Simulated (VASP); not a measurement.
Crystal: GeRh.

```
Ge Rh
1.0
     3.01454    0.00000    0.00000
     0.00000    3.01454    0.00000
     0.00000    0.00000    3.01454
Ge Rh
1 1
Direct
  0.00000 0.00000 0.00000
  0.50000 0.50000 0.50000
```

The cell was built by a generator and needn't be a form met in nature.

Base run:

```yaml
Program: VASP 6.6.1
Functional: r2SCAN
Potentials_or_basis: VASP PAW PBE potentials, release 64 (Ge_d, Rh_pv)
Cutoff: 520 eV
k_mesh: 6 × 6 × 6
Occupations: tetrahedron
Spin: no spin polarisation
```

Its results: band gap on the k mesh none (metal or under the smearing width); pressure 7.0 GPa.

Task: The run is repeated on the same cell with these changes: k mesh from 6 × 6 × 6 to 6 × 6 × 6, shifted; further incar settings from ALGO = Normal; EDIFF = 1e-07; NBANDS = 22 to ALGO = Normal; EDIFF = 1e-06; NBANDS = 22. What comes out?

Result: Band gap on the k mesh none (metal or under the smearing width); pressure 7.7 GPa.

Caveats: the PAW data sets were made with another functional, which shifts forces and pressure a little.

Not every run made on this cell is shown here.

Of two timed runs behind this (r2SCAN single point; inputs of 2 atoms), the shorter needed 42 s of wall time and the longer 76 s, on one MPI rank of AMD EPYC 7R43 (Zen 3). Launch command: `mpirun -np 1 vasp_std > vasp.out`. The hosts were shared, so the times are rough.
